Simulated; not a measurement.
# BaAu2 from its elements: all-electron against pseudopotential results

```
CELL_PARAMETERS angstrom
4.87351 0.00000 0.00000
-2.43675 4.22058 0.00000
0.00000 0.00000 4.25219
ATOMIC_POSITIONS crystal
Ba 0.00000 0.00000 0.00000
Au 0.33333 0.66667 0.50000
Au 0.66667 0.33333 0.50000
```

The cell comes from a relaxation on PAW files under the same functional, begun from a database entry that needn't be the ground state.

Level of theory: DFT with PBE, scalar-relativistic, in the program; a Γ-centred 9×9×9 k mesh, Fermi–Dirac smearing of 0.05 eV, no spin polarisation. LAPW: all electrons, basis error target 0.5 meV/atom; PAW: frozen-core files, cutoff 420 eV.

The elements are taken as Au fcc, Ba bcc, each relaxed on PAW files under the same functional and computed by the same method as the compound; zero-point and thermal terms are left out.

Spin–orbit coupling is left out, which matters for the heavy atoms.

Q: What is the formation energy by LAPW, and how far do the other methods lie from it?

A: -0.762 eV/atom; PAW +0.1 meV/atom. The compound is bound against these elements; other compounds of the system weren't compared.

Q: Give the LAPW value for one formula unit in kJ/mol.

A: -0.762 eV/atom × 3 atoms × 96.485 kJ/(mol·eV) = -220.6 kJ/mol, at zero temperature and without zero-point motion.

Of two timed runs behind this (inputs of 3 atoms), the shorter took 12 s of wall time and the longer 1.7 min, on one thread of Intel Xeon at 2.8 GHz (Skylake/Cascade Lake). Launch command: `dft run input.yaml --threads 1 --pin off --max-ram 3072MiB --backend cpu --events-out ev --progress --plain --runs-dir out`. The hosts were shared, and the program was a development build.
